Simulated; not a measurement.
**GaNiC₆N₆, before and after**

A trial structure of GaNiC₆N₆ was built thus: cyanide-bridged rock-salt net of two metals, 0 guest cations a cell (Fm-3m, No. 225). The dimensions are guesses.

start.cif

```cif
data_structure
_symmetry_space_group_name_H-M 'Fm-3m'
_symmetry_Int_Tables_number 225
_cell_length_a 10.1470
_cell_length_b 10.1470
_cell_length_c 10.1470
_cell_angle_alpha 90.000
_cell_angle_beta 90.000
_cell_angle_gamma 90.000
_cell_volume 1044.75
loop_
_atom_site_label
_atom_site_type_symbol
_atom_site_symmetry_multiplicity
_atom_site_Wyckoff_symbol
_atom_site_fract_x
_atom_site_fract_y
_atom_site_fract_z
_atom_site_occupancy
Ga1 Ga 4 a 0.00000 0.00000 0.00000 1
Ni1 Ni 4 b 0.50000 0.00000 0.00000 1
C1 C 24 e 0.18685 0.00000 0.00000 1
N1 N 24 e 0.30216 0.00000 0.00000 1
```

These are results of an electronic-structure code, DFT PBE, scalar-relativistic, plane waves, PAW, not measurements. Cutoff 420 eV, Gaussian smearing, Γ-centred meshes. Cell and atoms relax first on a coarse mesh and then on a finer one. In between, the cell is made exact in the group found at 0.06 Å. In metals the finer mesh still leaves noise of several meV/atom or more. The steps can't lower the symmetry of their start. Collinear spin, starting moments Ni 2.0 μB.

end.cif

```cif
data_structure
_symmetry_space_group_name_H-M 'Fm-3m'
_symmetry_Int_Tables_number 225
_cell_length_a 10.4848
_cell_length_b 10.4848
_cell_length_c 10.4848
_cell_angle_alpha 90.000
_cell_angle_beta 90.000
_cell_angle_gamma 90.000
_cell_volume 1152.62
loop_
_atom_site_label
_atom_site_type_symbol
_atom_site_symmetry_multiplicity
_atom_site_Wyckoff_symbol
_atom_site_fract_x
_atom_site_fract_y
_atom_site_fract_z
_atom_site_occupancy
Ga1 Ga 4 a 0.00000 0.00000 0.00000 1
Ni1 Ni 4 b 0.50000 0.00000 0.00000 1
C1 C 24 e 0.20359 0.00000 0.00000 1
N1 N 24 e 0.31450 0.00000 0.00000 1
```

The symmetry stays Fm-3m (No. 225). The volume per atom grows by 10.3 %, from 18.7 to 20.6 Å³. The shortest distance goes from 1.17 Å (C–N) to 1.16 Å (C–N). The energy falls by about 0.18 eV/atom (the start's value is from the coarse mesh).

* Volume per atom: 20.58 Å³
* Density: 1.64 g/cm³
* Energy over the elements: +0.58 eV/atom
* Gap on the 6×6×6 mesh of the 14-atom cell: 0 eV (a metal)
* Net moment per atom: 0.07 μB
* Moment by site: Ni 0.8 μB

Energies over the elements count from the elements' standard structures at the same level (N₂ as a molecule), with no fitted energy shifts. It can't be a ground state, since the elements alone are lower.

The last run used collinear spin and Gaussian smearing of 0.10 eV. In such compounds of Ni a zero gap at this level may well be an artefact, since no Hubbard U is applied. The reference form of C is held partly by dispersion forces, which this level lacks. The magnetic state reached may not be the lowest. A structure relaxed within its symmetry needn't be a true minimum. In all, the 3 runs took 2.5 min on 1 thread of Intel(R) Xeon(R) Platinum 8488C (Sapphire Rapids), with other jobs on the host. Site moments count only spheres around the atoms; the net moment includes the space between them.
